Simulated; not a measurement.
# TaNbAg2O6: the cost of one run

Computed with an electronic-structure code (DFT PBEsol, scalar-relativistic, plane waves, PAW, unless a step's input says otherwise).

### 1 The system as given

Symmetry: P4/mmm, No. 123, tetragonal system. The conventional cell has a = 4.009 Å, b = 4.009 Å, c = 8.022 Å, α = 90.00°, β = 90.00°, γ = 90.00°. Around Ta (site symmetry 4/mmm) lie 6 O at 1.99 to 2.00 Å. Around Nb (site symmetry 4/mmm) lie 6 O at 2.00 to 2.02 Å. Ag (site symmetry 4mm) has 12 O at 2.83 to 2.84 Å as nearest neighbours. O (site symmetry mmm) has 2 Nb at 2.00 Å and 4 Ag at 2.84 Å as nearest neighbours. Around O (site symmetry mmm) lie 2 Ta at 2.00 Å and 4 Ag at 2.84 Å. O (site symmetry 4mm) has 1 Ta at 1.99 Å and 1 Nb at 2.02 Å and 4 Ag at 2.83 Å as nearest neighbours.

Structure file:

```cif
data_structure
_symmetry_space_group_name_H-M 'P 1'
_symmetry_Int_Tables_number 1
_cell_length_a 4.0086
_cell_length_b 4.0086
_cell_length_c 8.0222
_cell_angle_alpha 90.000
_cell_angle_beta 90.000
_cell_angle_gamma 90.000
_cell_volume 128.91
loop_
_atom_site_label
_atom_site_type_symbol
_atom_site_fract_x
_atom_site_fract_y
_atom_site_fract_z
_atom_site_occupancy
Ta1 Ta 0.50000 0.50000 0.50000 1
Nb1 Nb 0.50000 0.50000 0.00000 1
Ag1 Ag 0.00000 0.00000 0.74999 1
Ag2 Ag 0.00000 0.00000 0.25001 1
O1 O 0.50000 0.00000 0.00000 1
O2 O 0.50000 0.00000 0.50000 1
O3 O 0.50000 0.50000 0.74852 1
O4 O 0.50000 0.50000 0.25148 1
O5 O 0.00000 0.50000 0.00000 1
O6 O 0.00000 0.50000 0.50000 1
```

Source of the structure: the Materials Project (structure only).

(A quick probe on a coarse mesh, which set the mesh and smearing, is not shown.)

### 3 Rough relaxation on the coarse mesh

File input.yaml:

```yaml
crystal:
  lattice:
    - [4.008597, 0.0, 0.0]
    - [0.0, 4.008597, 0.0]
    - [0.0, 0.0, 8.022233]
  atoms:
    - { symbol: Ta, position: [0.5, 0.5, 0.5] }
    - { symbol: Nb, position: [0.5, 0.5, 0.0] }
    - { symbol: Ag, position: [0.0, 0.0, 0.749987] }
    - { symbol: Ag, position: [0.0, 0.0, 0.250013] }
    - { symbol: O, position: [0.5, 0.0, 0.0] }
    - { symbol: O, position: [0.5, 0.0, 0.5] }
    - { symbol: O, position: [0.5, 0.5, 0.748523] }
    - { symbol: O, position: [0.5, 0.5, 0.251477] }
    - { symbol: O, position: [0.0, 0.5, 0.0] }
    - { symbol: O, position: [0.0, 0.5, 0.5] }
basis:
  ecutwfc: 420
kpoints:
  mp_grid: { grid: [6, 6, 4] }
hamiltonian:
  xc: pbesol
scf:
  occupations: { method: gaussian, width: 0.1 }
output:
  forces: true
  stress: true
  eigenvalues: true
relax:
  adjacent_minimum: "off"
  f_tol: 0.05
  max_steps: 80
  cell: { stress_tol: 0.5 }
```

Command:

```console
$ dft run input.yaml --threads 2 --pin off --max-ram 5120MiB --backend cpu --events-out ev --progress --plain --runs-dir out
```

**Question.** How long does this run take on 2 threads of Arm Neoverse V1, shared host, and how much memory does it need?

About 40 s, with a peak of 0.55 GiB.
